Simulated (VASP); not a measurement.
# I: kinetic-energy density

I, Cmce (no. 64), 4 atoms in the cell. PBE; PAW potentials I (PBE set).

## Input

INCAR:
```
PREC     = Accurate       # precision mode
ENCUT    = 520            # plane-wave cutoff, eV
EDIFF    = 1E-7           # SCF threshold, eV
ISMEAR   = 0              # smearing method
SIGMA    = 0.02           # smearing width, eV
LREAL    = F              # projectors in reciprocal space
LASPH    = T              # aspherical terms in the spheres
ALGO     = Normal         # electronic algorithm
NELM     = 100            # most SCF steps
ISIF     = 2              # what is computed and relaxed
LWAVE    = F              # write WAVECAR
LCHARG   = T              # write CHGCAR
LTAU     = T             
```

KPOINTS:
```
k-points
0
Gamma
  6 6 3
```

POSCAR:
```
I
1.0
    3.6350350000     -2.3950200000      0.0000000000
    3.6350350000      2.3950200000      0.0000000000
    0.0000000000      0.0000000000      9.7934400000
I
4
Direct
    0.6493000000      0.3507000000      0.3844000000
    0.1493000000      0.8507000000      0.1156000000
    0.3507000000      0.6493000000      0.6156000000
    0.8507000000      0.1493000000      0.8844000000
```

Commands:
```
cat potpaw_PBE.64/I/POTCAR > POTCAR
mpirun -np 1 vasp_std > vasp.out
```

## Result

- Kinetic energy of the pseudo orbitals (eV): 444.97

VASP 6.6.1 took 38 s on 1 core (AMD EPYC 9R45 (Zen 5)), a shared host.
